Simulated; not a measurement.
Input

```yaml
crystal:
  lattice:
    - [0.0, 1.9244973107, 1.9244973107]
    - [1.9244973107, 0.0, 1.9244973107]
    - [1.9244973107, 1.9244973107, 0.0]
  atoms:
    - { symbol: Rh, position: [0.0, 0.0, 0.0] }
hamiltonian:
  xc: revpbe
  pseudopotentials:
    kind: paw_fr
    paw:
      Rh: "pseudopotentials/Rh.paw"
basis:
  ecutwfc: 420
  fft_grid_basis: typed
kpoints:
  mp_grid: { grid: [14, 14, 14], shift: [0, 0, 0] }
magnetization:
  noncollinear: true
  spin_orbit: true
scf:
  occupations: { method: fermi_dirac, width: 0.1 }
```

Output

```
Engine: dft, aarch64-unknown-linux-gnu
Pseudopotentials: kind: paw_fr
Pseudopotential: Rh, paw_fr, valence charge 17, recommended cutoff 420 eV (normal) 
Functional definition: revPBE
  parameter kappa = 1.245
  parameter beta = 0.06672455060314922
  exchange = pbe_x(kappa = kappa, mu = beta*pi^2/3)
  correlation = pbe_c(beta = beta)
non-collinear run that drives no moment, with spin-orbit: no starting moment large enough to seed its density (crystal.atoms[].spin), no starting occupations that ask for one, no magnetisation constraint and no magnetic field, so the semilocal B_xc is pinned to zero
Crystal: 1 atoms, lattice volume = 14.255 Å³
Basis set: ecut = 420 eV, 283 PW (Γ)
Bands: 26, of which v1, the nominal top of the filled ones, is band 17 counted from 1 (16 counted from 0)
Symmetry: 48 space group operations + 48 with time reversal
Magnetic group: BNS 225.117 (UNI 1619), of the structure as read, at distance tolerance 2.4e-5 Å
k-points: 104 of 2744
Projection manifold: j_resolved (fully-relativistic pseudo-atomic orbitals)
Non-local potential: Rh, projectors of the file, l = 0: 3, l = 1: 4, l = 2: 4, l = 3: 2
PAW form: soft (Blöchl's): semilocal exchange-correlation on the pseudo side does not see the compensation charge
PAW frozen core: Rh, regenerated for the run's functional, and the local potential with it (the file was generated under x = pbe(κ = 0.804, μ = 0.2195149727645171), c = pbe(β = 0.06672455060314922))
PAW one-centre angular grid: Rh, 590 points (default); XC on 96 Gauss nodes
Initial density: superposition of atomic densities (chi_scale 0.1, normalization cell)
Initial wavefunctions: pseudopotential atomic-orbital guess
Functional: x = revpbe(κ = 1.245, μ = 0.2195149727645171), c = pbe(β = 0.06672455060314922)
SCF iter   1: F=—  HF=-6410.495467 eV  |F-HF|=—  |Δ(HF+E_count)|=         —  Δρ=1.10e-1  dr2=1.61e0  dr2_m=0.00e0 (ungated)  ethr=3.10e-3  |M|=0.00e0 ∫|m|=0.00e0 μB  |m|>n=0.0e0 m-floor=0.0e0 τ_xc=0.0e0  β_m=0.30  ⟨swp⟩=6.5  Hψ=6677  notcnv=0  defer=58
SCF iter   2: F=—  HF=-6410.071532 eV  |F-HF|=—  |Δ(HF+E_count)|=   4.24e-1  Δρ=3.71e-2  dr2=1.19e-1  dr2_m=0.00e0 (ungated)  ethr=3.10e-3  |M|=0.00e0 ∫|m|=0.00e0 μB  |m|>n=0.0e0 m-floor=0.0e0 τ_xc=0.0e0  β_m=0.35  ⟨swp⟩=2.6  Hψ=2770  notcnv=0  defer=258
SCF iter   3: F=—  HF=-6410.047317 eV  |F-HF|=—  |Δ(HF+E_count)|=   2.42e-2  Δρ=1.77e-2  dr2=1.12e-2  dr2_m=0.00e0 (ungated)  ethr=6.98e-4  |M|=0.00e0 ∫|m|=0.00e0 μB  |m|>n=0.0e0 m-floor=0.0e0 τ_xc=0.0e0  β_m=0.62  ⟨swp⟩=2.2  Hψ=2014  notcnv=0  defer=258
SCF iter   4: F=—  HF=-6410.045781 eV  |F-HF|=—  |Δ(HF+E_count)|=   1.54e-3  Δρ=1.19e-3  dr2=1.57e-4  dr2_m=0.00e0 (ungated)  ethr=6.59e-5  |M|=0.00e0 ∫|m|=0.00e0 μB  |m|>n=0.0e0 m-floor=0.0e0 τ_xc=0.0e0  β_m=0.80  ⟨swp⟩=2.0  Hψ=1781  notcnv=0  defer=258
SCF iter   5: F=—  HF=-6410.045748 eV  |F-HF|=—  |Δ(HF+E_count)|=   3.22e-5  Δρ=1.36e-4  dr2=1.03e-6  dr2_m=0.00e0 (ungated)  ethr=9.22e-7  |M|=0.00e0 ∫|m|=0.00e0 μB  |m|>n=0.0e0 m-floor=0.0e0 τ_xc=0.0e0  β_m=0.88  ⟨swp⟩=2.4  Hψ=1880  notcnv=0  defer=258
SCF iter   6: F=—  HF=-6410.045749 eV  |F-HF|=—  |Δ(HF+E_count)|=   1.12e-7  Δρ=8.26e-6  dr2=3.21e-9  dr2_m=0.00e0 (ungated)  ethr=5.88e-10  |M|=0.00e0 ∫|m|=0.00e0 μB  |m|>n=0.0e0 m-floor=0.0e0 τ_xc=0.0e0  β_m=0.88  ⟨swp⟩=2.6  Hψ=2779  notcnv=0
SCF iter   7: F=-6410.045749 eV  HF=-6410.045749 eV  |F-HF|=1.91e-11  |Δ(HF+E_count)|=   2.30e-9  Δρ=1.30e-6  dr2=9.83e-11  dr2_m=0.00e0 (ungated)  ethr=1.89e-11  |M|=0.00e0 ∫|m|=0.00e0 μB  |m|>n=0.0e0 m-floor=0.0e0 τ_xc=0.0e0  ⟨swp⟩=1.0  Hψ=3843  notcnv=0
SCF 1 converged in 7 iterations: F = -6410.045749 eV  dr2 = 9.83e-11
SCF converged after 7 iterations
Magnetization: |M| = 0.0000 μB,  M = (+0.0000, +0.0000, +0.0000) μB
Absolute magnetization: 0.0000 μB (∫|m|)
  site 0: m = (+0.0000, +0.0000, +0.0000) μB, |m| = 0.0000 μB  (R = 1.12 Å)
Free energy (F): -6410.045749 eV
Harris-Foulkes:  -6410.045749 eV  (|F-HF|=1.91e-11)
Internal energy: -6409.999522 eV  (E = F + TS)
E sigma→0 (E₀):  -6410.022635 eV
Entropy (-TS):   -0.046226 eV (-46.226 meV/atom)
Fermi energy:    21.442647 eV
--- Per-component energies (eV) ---
  E_band       = -99.440259
  E_kinetic    = 572.416467
  E_local      = -1606.967420  (includes V_loc(G=0)·N_el)
  E_nonlocal   = 353.095769
  E_hartree    = 565.194923
  E_xc         = -221.740294
  E_vxc        = -278.102881  (∫ρ·V_xc dr)
  E_paw        = -3593.369664  (= ΣΔE_a)
  E_vpaw       = -270.272502  (= ΣTr[D̂ρ^β])
  E_aug_tail   = 0.000869  (compensation charges beyond the density's cutoff)
  E_ewald      = -2478.555329
  E_core_change = -0.074843  (= ΣΔE_core)
  E_smearing   = -0.046226  (= −TS)
  E_closure    = 0.000000  (closes the sum)
  Σ components = -6410.045749   (vs F -6410.045749, Δ=0.00e0)
```

A run of the calculation behind this took 2.4 s of wall time on 4 threads (processor not recorded). The program was a development build.
